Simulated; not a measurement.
## KH: relaxed-ion elastic tensor

Level of theory: DFT PBE, scalar-relativistic, plane waves, PAW. Plane waves to 420 eV; Γ-centred k mesh 8×8×8; fixed occupations. No spin polarisation.

Relaxed structure:
```
CELL_PARAMETERS angstrom
-2.01436 2.01436 2.84854
2.01436 -2.01436 2.84854
2.01436 2.01436 -2.84854
ATOMIC_POSITIONS crystal
K 0.00000 0.00000 0.00000
H 0.50000 0.50000 0.00000
```

The cell has the rock salt type, in a space group that the Crystallography Open Database lists for this formula; it was reached from a generator's guess.

**Question.** Give the relaxed-ion elastic constants (GPa, Voigt order xx yy zz yz xz xy, on the Cartesian axes of the cell above).

**Answer.**
C11 = 27.7, C12 = 7.0, C13 = 6.5, C22 = 27.7, C23 = 6.5, C33 = 28.3, C44 = 10.3, C55 = 10.3, C66 = 10.9 GPa; the others vanish.

**Question.** Is the crystal stable against homogeneous strain?

**Answer.** Yes: the least eigenvalue of the tensor is 10.3 GPa.

**Question.** And the moduli of a polycrystal (Hill averages)?

**Answer.** B = 14 GPa, G = 11 GPa, E = 25 GPa, ν = 0.19.

Timing: the PBE elastic-constant run behind this (2 atoms in its input) took 6.3 s of wall time on one thread of AMD EPYC 9R45 (Zen 5), with a peak memory of 0.41 GiB. The host was shared, so the time is rough. The program was a development build.
